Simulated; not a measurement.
Theory: DFT PBE, scalar-relativistic, plane waves, PAW. All cells share a 420 eV cutoff and Γ-centred k meshes spaced at most about 0.3 Å⁻¹ (about 0.25 or finer for metals, 2π included). Spin is collinear.

These are static total energies at zero pressure.

Compare these two cells of ScTiTe3, each relaxed at this level.

A. (parallel moments up to 0.7 μB)

```
Sc Ti Te
1.0
     2.00835    1.15952   10.38059
    -2.00835    1.15952   10.38059
     0.00000   -2.31904   10.38059
Sc Ti Te
1 1 3
Direct
  0.39266 0.39266 0.39266
  0.60786 0.60786 0.60786
  0.22446 0.22446 0.22446
  0.77800 0.77800 0.77800
  0.99701 0.99701 0.99701
```

B. (parallel moments up to 0.7 μB)

```
Sc Ti Te
1.0
     3.53662    2.04187    6.53771
    -3.53662    2.04187    6.53771
     0.00000   -4.08374    6.53771
Sc Ti Te
2 2 6
Direct
  0.66536 0.66536 0.66536
  0.33464 0.33464 0.33464
  0.83120 0.83120 0.83120
  0.16880 0.16880 0.16880
  0.91705 0.58207 0.24117
  0.24117 0.91705 0.58207
  0.58207 0.24117 0.91705
  0.08295 0.41793 0.75883
  0.75883 0.08295 0.41793
  0.41793 0.75883 0.08295
```

Problem. Which is lower in energy, and by how much?

Solution. B is lower, by 35 meV/atom. A has Sc and Ti ordered on tetradymite sites, space group R3m (No. 160), 29.0 Å³/atom and no gap on its mesh; B has Sc and Ti ordered on corundum sites, space group R-3 (No. 148), 28.3 Å³/atom and no gap. In A, Sc is surrounded by 3 Te at 2.83 Å and 3 Te at 3.02 Å; around Ti lie 6 Te at 2.79–2.90 Å; Te on its first site is surrounded by 3 Ti at 2.79 Å; 2 more sites not described. In B, Sc has 6 Te at 2.92 Å and 1 Ti at 3.25 Å; Ti is surrounded by 6 Te at 2.81–2.83 Å and 1 Sc at 3.25 Å; around Te lie 2 Ti at 2.81–2.83 Å and 2 Sc at 2.92 Å. Both come from invented guesses. The lowest form computed isn't among them: it has space group R-3 (No. 148), 28.2 Å³/atom and lies 47 meV/atom below the best shown.

No dispersion correction is applied, so the spacing and binding between layers, chains or molecules are poorly described (R3m), and this can change margins and order among such cells. These runs have no spin–orbit coupling, which can matter for Te. The magnetic state reached may not be the lowest. Cells relaxed within their symmetry can be saddle points. Some candidate types were left out of the draw beforehand, so a known form may be missing.
